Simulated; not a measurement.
Equation of state of ruthenium, simple cubic

The calculation used DFT, revPBE, plane waves (420 eV) with PAW, scalar-relativistic. The PAW files were generated under PBE, with cores re-solved for the functional.

The cell is scaled uniformly from the relaxed one, with fractional coordinates and shape fixed. Energies are extrapolated to zero smearing, pressures are those at the given smearing. Magnetic state: spin not included.

| V (Å³/atom) | E − E₀ (meV/atom) | P (GPa) |
| --- | --- | --- |
| 14.123 | 190.0 | 36.39 |
| 14.765 | 76.8 | 21.44 |
| 15.407 | 17.2 | 9.57 |
| 16.049 | 0.0 | 0.14 |
| 16.691 | 16.5 | -7.35 |
| 17.333 | 59.9 | -13.26 |
| 17.975 | 124.3 | -17.92 |

Question: Fit a third-order Birch-Murnaghan equation.

Answer: V₀ = 16.03 Å³/atom, B₀ = 210 GPa, B₀′ = 4.8.

Timing: 7 timed runs behind this (revPBE equation of state) needed 0.4 to 0.68 s of wall time each (median 0.47 s), on 2 threads of AMD EPYC 9R45 (Zen 5). The hosts were shared, so the times are rough. The program was a development build.
